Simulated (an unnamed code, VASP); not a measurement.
Pb3S: VASP beside the unnamed code

```xyz
8
Lattice="5.3935 0.0000 0.0000 0.0000 3.9206 0.0000 0.0000 0.0000 11.1912" Properties=species:S:1:pos:R:3 pbc="T T T"
Pb    0.0000    3.8801    2.8043
Pb    0.0000    0.0406    8.3998
Pb    0.0000    1.9421    5.5940
Pb    0.0000    1.9786   11.1896
Pb    2.6968    1.8874    2.7374
Pb    2.6968    2.0333    8.3330
S     2.6968    0.9696    0.0534
S     2.6968    2.9511    5.6490
```

Change from the starting cell: the structure that the rattled cell fell into.

Alike in both runs: task single point; functional PBE; k mesh 4 × 4 × 2; occupations gaussian, width 0.1 eV; no spin polarisation.

```csv
,VASP,unnamed code
version,VASP 6.6.1,unnamed code
potentials or method,"VASP PAW PBE potentials, release 64 (Pb_d, S)","scalar-relativistic, plane waves, PAW"
plane-wave cutoff (eV),520,420
valence electrons in the cell,96,96
```

```csv
,VASP,unnamed code,unnamed code less VASP
gap on the k mesh at the Fermi level (eV),none,none,-
pressure (GPa),0.3,0.4,+0.06
largest component of the traceless stress (GPa),0.51,0.52,+0.001
rms of the force components (eV/Å),0.005,0.005,-0.0001
```

Atom by atom the forces differ by 0.001 eV/Å (rms over components). A gap of «none» marks a metal or a gap that the smearing closes.

Caveats: the k mesh is coarse (spacing up to 0.40 Å⁻¹), so the values aren't converged. The runs have no spin-orbit coupling, so splittings on Pb are missing.

Cost of the runs:

|  | VASP | unnamed code |
| --- | --- | --- |
| wall time | not given | 13 s |
| run on | 1 core | 1 thread |
| processor | AMD EPYC 7R43 (Zen 3) | Arm Neoverse V2 |
| launch command | `mpirun -np 1 vasp_std > vasp.out` | `dft run input.yaml --threads 1 --pin off --max-ram 2048MiB --backend cpu --events-out ev --progress --plain --runs-dir out` |

Each time is that of a single run on a host shared with other jobs, which can slow it. A time includes anything else that the run computed. The unnamed code was a development build. These times show the scale of the cost.
